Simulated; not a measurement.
All numbers below come from DFT PBE, scalar-relativistic, plane waves, PAW. All cells share a 420 eV cutoff and Γ-centred k meshes spaced at most about 0.3 Å⁻¹ (about 0.25 or finer for metals, 2π included). No spin polarisation.

All energies are static (0 K, no zero-point motion).

Two forms of AlV₂N₃ were relaxed alike.

A.

```
Al V N
1.0
     2.77453    0.00000    0.00000
    -1.38727    2.40281    0.00000
     0.00000    0.00000    7.83889
Al V N
1 2 3
Direct
  0.66667 0.33333 0.50000
  0.66667 0.33333 0.83262
  0.66667 0.33333 0.16738
  0.33333 0.66667 0.00000
  0.33333 0.66667 0.33630
  0.33333 0.66667 0.66370
```

B.

```
Al V N
1.0
     4.80607    0.00000    0.00000
    -2.40303    4.16218    0.00000
     0.00000    0.00000    2.63435
Al V N
1 2 3
Direct
  0.00000 0.00000 0.00000
  0.66667 0.33333 0.00000
  0.33333 0.66667 0.00000
  0.33684 0.33684 0.50000
  0.00000 0.66316 0.50000
  0.66316 0.00000 0.50000
```

Question: Which placement of the atoms is lower in energy, and by how much?

Answer: A is lower, by 126 meV/atom. The two share one framework of sites and differ in which element sits where. A has Al and V ordered on tungsten carbide sites, space group P-6m2 (No. 187), 8.7 Å³/atom and no gap on its mesh; B has Al and V ordered on tungsten carbide sites, space group P-62m (No. 189), 8.8 Å³/atom and no gap. Counting N atoms around Al and V (those within 1.25 times the shortest such distance or 1.15 times the sum of covalent radii), A and B both have Al 6, V 6. Both come from invented guesses. Shaken at random and relaxed again, B came back. The lowest form computed isn't among them: it has space group P6_3/mmc (No. 194), 10.2 Å³/atom and lies 101 meV/atom below the best shown.

Cells without such a test can be saddle points.
